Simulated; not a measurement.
Input

```yaml
crystal:
  lattice:
    - [4.6119602615, 0.0, 0.0]
    - [0.0, 4.6119602615, 0.0]
    - [0.0, 0.0, 4.6119602615]
  atoms:
    - { symbol: Fe, position: [1.0, 0.0, 0.0], spin: 2.572 }
    - { symbol: Fe, position: [0.5, 0.5, 0.5], spin: 2.572 }
    - { symbol: Fe, position: [0.25, 0.0, 0.5], spin: 2.522 }
    - { symbol: Fe, position: [0.75, 1.0, 0.5], spin: 2.522 }
    - { symbol: Fe, position: [0.5, 0.25, 1.0], spin: 2.522 }
    - { symbol: Fe, position: [0.5, 0.75, 0.0], spin: 2.522 }
    - { symbol: Fe, position: [0.0, 0.5, 0.25], spin: 2.522 }
    - { symbol: Fe, position: [0.0, 0.5, 0.75], spin: 2.522 }
hamiltonian:
  xc: rpbe
  pseudopotentials:
    kind: paw
    paw:
      Fe: "pseudopotentials/Fe.paw"
basis:
  ecutwfc: 420
  fft_grid_basis: typed
kpoints:
  mp_grid: { grid: [7, 7, 7], shift: [0, 0, 0] }
magnetization:
  spin_polarized: true
scf:
  occupations: { method: fermi_dirac, width: 0.05 }
```

Output

```
Engine: dft, aarch64-unknown-linux-gnu
Pseudopotentials: kind: paw
Pseudopotential: Fe, paw, valence charge 16, recommended cutoff 420 eV (normal) 
Functional definition: RPBE
  parameter kappa = 0.804
  parameter beta = 0.06672455060314922
  exchange = rpbe_x(kappa = kappa, mu = beta*pi^2/3)
  correlation = pbe_c(beta = beta)
Crystal: 8 atoms, lattice volume = 98.097 Å³
Basis set: ecut = 420 eV, 1935 PW (Γ)
Bands: 89, of which v1, the nominal top of the filled ones, is band 64 counted from 1 (63 counted from 0)
Symmetry: 48 space group operations
Space group: Pm-3n (ITA 223), of the structure as read, at distance tolerance 4.6e-5 Å
Magnetic group: BNS 223.104 (UNI 1606), of the structure as read, at distance tolerance 4.6e-5 Å
k-points: 20 of 343
Non-local potential: Fe, projectors of the file, l = 0: 3, l = 1: 2, l = 2: 3, l = 3: 1
PAW form: soft (Blöchl's): semilocal exchange-correlation on the pseudo side does not see the compensation charge
PAW frozen core: Fe, regenerated for the run's functional, and the local potential with it (the file was generated under x = pbe(κ = 0.804, μ = 0.2195149727645171), c = pbe(β = 0.06672455060314922))
PAW one-centre angular grid: Fe, 590 points (default); XC on 64 Gauss nodes
Initial density: superposition of atomic densities (chi_scale 0.1, normalization cell)
Starting moments: Σ|m| = 20.276 μB on 8 of 8 sites
Initial wavefunctions: pseudopotential atomic-orbital guess
Functional: x = rpbe, c = pbe(β = 0.06672455060314922)
SCF iter   1: F=—  HF=-35880.339026 eV  |F-HF|=—  |Δ(HF+E_count)|=         —  Δρ=6.12e-2 (↑5.68e-2 ↓6.12e-2)  dr2=7.78e0  dr2_m=4.97e-1  M=17.385 μB ∫|m|=17.813 μB  β_m=0.30  ethr=3.10e-3  ⟨swp⟩=5.0  Hψ=11028  notcnv=0  defer=56
Mixer restart at iter 1: flushing history
spin=Collinear: Kerker preconditioning applied to the charge; magnetization (m = ρ↑ − ρ↓) channel mixes plain (no charge-response kernel on spin).
SCF iter   2: F=—  HF=-35877.984392 eV  |F-HF|=—  |Δ(HF+E_count)|=    2.35e0  Δρ=4.94e-2 (↑2.25e-2 ↓4.94e-2)  dr2=7.50e-1  dr2_m=1.10e0  M=19.332 μB ∫|m|=19.912 μB  β_m=0.36  ethr=3.10e-3  ⟨swp⟩=2.6  Hψ=5630  notcnv=0  defer=329
SCF iter   3: F=—  HF=-35879.158838 eV  |F-HF|=—  |Δ(HF+E_count)|=    1.17e0  Δρ=3.49e-2 (↑3.40e-2 ↓3.49e-2)  dr2=9.60e-2  dr2_m=1.03e0  M=19.899 μB ∫|m|=20.625 μB  β_m=0.33  ethr=5.86e-4  ⟨swp⟩=2.0  Hψ=4383  notcnv=0  defer=329
SCF iter   4: F=—  HF=-35880.551451 eV  |F-HF|=—  |Δ(HF+E_count)|=    1.39e0  Δρ=2.18e-2 (↑1.92e-2 ↓2.18e-2)  dr2=4.00e-2  dr2_m=3.64e-1  M=19.882 μB ∫|m|=20.762 μB  β_m=0.63  ethr=7.50e-5  ⟨swp⟩=2.7  Hψ=6982  notcnv=0  defer=334
SCF iter   5: F=—  HF=-35881.536042 eV  |F-HF|=—  |Δ(HF+E_count)|=   9.85e-1  Δρ=4.82e-3 (↑4.82e-3 ↓2.09e-3)  dr2=3.41e-2  dr2_m=3.56e-3  M=19.976 μB ∫|m|=21.152 μB  β_m=0.69  ethr=3.13e-5  ⟨swp⟩=2.7  Hψ=7347  notcnv=0  defer=334
SCF iter   6: F=—  HF=-35881.536841 eV  |F-HF|=—  |Δ(HF+E_count)|=   8.00e-4  Δρ=1.93e-3 (↑1.93e-3 ↓1.19e-3)  dr2=3.16e-3  dr2_m=1.33e-3  M=19.879 μB ∫|m|=21.073 μB  β_m=0.80  ethr=2.66e-5  ⟨swp⟩=2.0  Hψ=5198  notcnv=0  defer=334
SCF iter   7: F=—  HF=-35881.539956 eV  |F-HF|=—  |Δ(HF+E_count)|=   3.11e-3  Δρ=1.05e-3 (↑6.47e-4 ↓1.05e-3)  dr2=1.55e-3  dr2_m=1.25e-4  M=19.850 μB ∫|m|=21.068 μB  β_m=0.68  ethr=2.47e-6  ⟨swp⟩=2.0  Hψ=6537  notcnv=0  defer=334
SCF iter   8: F=—  HF=-35881.539657 eV  |F-HF|=—  |Δ(HF+E_count)|=   2.99e-4  Δρ=4.22e-4 (↑4.22e-4 ↓2.06e-4)  dr2=7.86e-5  dr2_m=5.62e-5  M=19.840 μB ∫|m|=21.068 μB  β_m=0.84  ethr=1.21e-6  ⟨swp⟩=2.0  Hψ=5101  notcnv=0  defer=334
SCF iter   9: F=—  HF=-35881.539836 eV  |F-HF|=—  |Δ(HF+E_count)|=   1.79e-4  Δρ=1.52e-4 (↑1.52e-4 ↓9.89e-5)  dr2=1.09e-5  dr2_m=1.13e-5  M=19.843 μB ∫|m|=21.069 μB  β_m=0.92  ethr=6.14e-8  ⟨swp⟩=2.0  Hψ=6095  notcnv=0  defer=334
SCF iter  10: F=—  HF=-35881.539836 eV  |F-HF|=—  |Δ(HF+E_count)|=   4.63e-8  Δρ=5.15e-5 (↑5.15e-5 ↓3.33e-5)  dr2=2.72e-7  dr2_m=1.55e-6  M=19.842 μB ∫|m|=21.068 μB  β_m=0.96  ethr=8.50e-9  ⟨swp⟩=2.0  Hψ=4460  notcnv=0  defer=334
SCF iter  11: F=—  HF=-35881.539836 eV  |F-HF|=—  |Δ(HF+E_count)|=   1.60e-8  Δρ=2.04e-5 (↑2.04e-5 ↓1.49e-5)  dr2=9.14e-7  dr2_m=2.76e-8  M=19.842 μB ∫|m|=21.068 μB  β_m=0.97  ethr=2.13e-10  ⟨swp⟩=2.0  Hψ=6117  notcnv=0  defer=334
SCF iter  12: F=—  HF=-35881.539836 eV  |F-HF|=—  |Δ(HF+E_count)|=   2.81e-8  Δρ=3.39e-6 (↑3.39e-6 ↓2.77e-6)  dr2=3.25e-8  dr2_m=2.06e-10  M=19.842 μB ∫|m|=21.068 μB  β_m=0.94  ethr=2.13e-10  ⟨swp⟩=2.0  Hψ=4840  notcnv=0  defer=334
SCF iter  13: F=—  HF=-35881.539836 eV  |F-HF|=—  |Δ(HF+E_count)|=   1.37e-9  Δρ=2.56e-6 (↑9.13e-7 ↓2.56e-6)  dr2=1.00e-8  dr2_m=7.22e-10  M=19.842 μB ∫|m|=21.068 μB  β_m=0.97  ethr=2.54e-11  ⟨swp⟩=2.0  Hψ=4544  notcnv=0  defer=334
SCF iter  14: F=-35881.539836 eV  HF=-35881.539836 eV  |F-HF|=8.94e-9  |Δ(HF+E_count)|=   1.63e-9  Δρ=1.78e-6 (↑1.37e-6 ↓1.78e-6)  dr2=8.76e-9  dr2_m=3.55e-10  M=19.842 μB ∫|m|=21.068 μB  ethr=7.85e-12  ⟨swp⟩=1.0  Hψ=8323  notcnv=0
SCF 1 converged in 14 iterations: F = -35881.539836 eV  dr2 = 8.76e-9
SCF converged after 14 iterations
Magnetization: 19.8422 μB (73.9211 up, 54.0789 down)
Absolute magnetization: 21.0692 μB (∫|ρ↑−ρ↓|, with the PAW one-centre terms)
Spin contamination: 0.4122 ħ² per cell (⟨S²⟩ above its minimum at these occupations)
Per-site moments (μB) at R_I (Å): [(2.548899864694726, 1.063492717468676), (2.5488998646947243, 1.063492717468676), (2.518729549970506, 0.9512168039343751), (2.518729549970506, 0.9512168039343751), (2.518729549970503, 0.9512168039343751), (2.5187295499705034, 0.9512168039343751), (2.518729549970502, 0.9512168039343751), (2.518729549970502, 0.9512168039343751)]
Free energy (F): -35881.539836 eV
Harris-Foulkes:  -35881.539836 eV  (|F-HF|=8.94e-9)
Internal energy: -35881.469284 eV  (E = F + TS)
E sigma→0 (E₀):  -35881.504560 eV
Entropy (-TS):   -0.070552 eV (-8.819 meV/atom)
Fermi energy:    17.081574 eV
--- Per-component energies (eV) ---
  E_band       = -1873.279415
  E_kinetic    = 2787.117996
  E_local      = -17355.804393  (includes V_loc(G=0)·N_el)
  E_nonlocal   = 1758.237317
  E_hartree    = 7272.172967
  E_xc         = -937.619837
  E_vxc        = -1204.971324  (∫ρ·V_xc dr)
  E_paw        = -10978.437599  (= ΣΔE_a)
  E_vpaw       = -2402.205749  (= ΣTr[D̂ρ^β])
  E_aug_tail   = 0.005639  (compensation charges beyond the density's cutoff)
  E_ewald      = -18426.756424
  E_core_change = -0.384951  (= ΣΔE_core)
  E_smearing   = -0.070552  (= −TS)
  E_closure    = 0.000000  (closes the sum)
  Σ components = -35881.539836   (vs F -35881.539836, Δ=0.00e0)
```

Launched by

```sh
dft run input.yaml --threads 4 --pin off --max-ram 8192MiB --backend cpu --events-out ev --progress --plain --runs-dir out
```

On 4 threads of Arm Neoverse V2 (shared host) this took about 8.8 s of wall time and 32 s of CPU time, with 0.64 GiB at the peak.
